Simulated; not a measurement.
Run, ZrGeSe

The input, for the program (plane waves, PAW):

```yaml
crystal:
  lattice:
    - [3.660014, 0.064143, 0.036397]
    - [0.064143, 3.717365, -0.004143]
    - [0.083962, -0.009558, 8.6641]
  atoms:
    - { symbol: Ge, position: [0.978347, 0.993487, 0.99218] }
    - { symbol: Ge, position: [0.499346, 0.521951, 0.998014] }
    - { symbol: Se, position: [0.498764, 0.028026, 0.632473] }
    - { symbol: Se, position: [0.983248, 0.490822, 0.370813] }
    - { symbol: Zr, position: [0.493681, 0.996723, 0.257094] }
    - { symbol: Zr, position: [0.980634, 0.504959, 0.734107] }
kpoints:
  mp_grid: { grid: [5, 5, 2], shift: [0.5, 0.0, 0.0] }
magnetization:
  spin_polarized: false
scf:
  occupations: { method: fermi_dirac }
  lower_state_search: "off"
  max_iter: 200
hamiltonian:
  pseudopotentials: { kind: paw }
  xc: pbesol
basis:
  ecutwfc: 420
  fft_grid_basis: typed
output:
  forces: true
  stress: true
  eigenvalues: true
  bader: true
  populations: true
  elf: true
  write_potential: true
  volumetric_format: npy
  dos:
    e_range: [-12, 8]
    de: 0.05
    projected: { site_lists: { Ge: [Ge], Se: [Se], Zr: [Zr] } }
checkpoint:
  read: saved_state
```

Launched with:

```sh
dft run input.yaml --threads 2 --pin off --max-ram 2560MiB --backend cpu --events-out ev --progress --plain --runs-dir out
```

The saved state is an earlier solution for the same cell, perhaps on another mesh. 

Excerpt of what it printed:

```
SCF iter   1: F=—  Δρ=8.70e-4  dr2=3.15e-4
SCF iter   2: F=—  Δρ=4.84e-4  dr2=1.31e-4
SCF iter   3: F=—  Δρ=7.14e-5  dr2=1.06e-5
SCF iter   4: F=—  Δρ=4.97e-5  dr2=3.70e-6
SCF iter   5: F=—  Δρ=9.95e-6  dr2=6.62e-7
SCF iter   6: F=-27619.1779 eV  Δρ=6.07e-6  dr2=8.44e-8
Free energy (F): -27619.1779 eV
Harris-Foulkes:  -27619.1779 eV  (|F-HF|=1.10e-7)
Internal energy: -27619.1360 eV  (E = F + TS)
E sigma→0 (E₀):  -27619.1570 eV
Entropy (-TS):   -0.0419 eV (-6.983 meV/atom)
Fermi energy:    13.3048 eV
--- Forces (eV/Å), atoms counted from 1 ---
  atom   1  Ge     0.3332     0.4842     0.2360
  atom   2  Ge    -0.3599    -0.5729    -0.0481
  atom   3  Se    -0.2572    -0.6451    -0.6942
  atom   4  Se     0.1536     0.2864     0.1924
  atom   5  Zr    -0.2381     0.0516    -0.5719
  atom   6  Zr     0.3685     0.3957     0.8858
--- Stress (GPa, compression-positive) ---
       -1.2454      -2.9765      -1.3944
       -2.9765      -2.4786       0.9565
       -1.3944       0.9565      -6.8935
  P = ⅓ Tr σ = -3.5392 GPa (-35.392 kbar)
--- Löwdin populations: 6 sites ---
  site symbol       q [e]
     0     Ge     14.1574
     1     Ge     14.1580
     2     Se     16.2325
     3     Se     16.2528
     4     Zr     11.4769
     5     Zr     11.5021
  spilling = 0.0026 (of n_electrons = 84.0000)
--- Bader charges: 6 sites ---
  site symbol  charge [e]  shift [e]
     0     Ge     -0.5220     0.0000
     1     Ge     -0.5232     0.0000
     2     Se     -1.0470     0.0004
     3     Se     -1.0532     0.0003
     4     Zr      1.5704     0.0003
     5     Zr      1.5751     0.0004
```

Origin: a cell with some sites substituted, so it need not be a known compound. Caveats: the k mesh is coarse if the cell is a metal.

Cost: 64 s on 2 threads of Arm Neoverse N1 (shared host), peak memory 0.41 GiB (start from a saved density).
